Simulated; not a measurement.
All numbers below come from DFT PBE, scalar-relativistic, plane waves, PAW. All cells share a 420 eV cutoff and Γ-centred k meshes spaced at most about 0.3 Å⁻¹ (about 0.25 or finer for metals, 2π included). No spin polarisation.

These are static total energies at zero pressure.

Two relaxed structures of InGaPdSe2:

A. Space group I-4m2 (No. 119), tetragonal, a = 3.989 Å, c = 14.398 Å. In has 4 Se at 2.79 Å and 4 Pd at 2.82 Å; Ga is surrounded by 8 Se at 3.27 Å; Pd is surrounded by 4 Se at 2.79 Å and 4 In at 2.82 Å; Se is surrounded by 2 In at 2.79 Å, 2 Pd at 2.79 Å, 4 Ga at 3.27 Å and 1 Se at 3.31 Å.

B. Space group Immm (No. 71), orthorhombic, a = 4.958 Å, b = 5.665 Å, c = 8.080 Å. Around In lie 2 Pd at 2.83 Å and 4 Se at 2.94 Å; Ga has 2 Pd at 2.48 Å; around Pd lie 2 Se at 2.45 Å, 2 Ga at 2.48 Å and 2 In at 2.83 Å; Se has 1 Pd at 2.45 Å and 2 In at 2.94 Å.

Question: Which is lower in energy, and by how much?

Answer: B is lower, by 56 meV/atom. A has space group I-4m2 (No. 119), 22.9 Å³/atom and no gap on its mesh; B has space group Immm (No. 71), 22.7 Å³/atom and no gap. Counting Se atoms around Ga, In and Pd (those within 1.25 times the shortest such distance or 1.15 times the sum of covalent radii; the shortest distance is added where it is long for a bond), A has In 4, Ga 8 from 3.3 Å, Pd 4 and B has In 4, Ga 8 from 3.2 Å, Pd 2. Both come from invented guesses.

Cells relaxed within their symmetry can be saddle points.
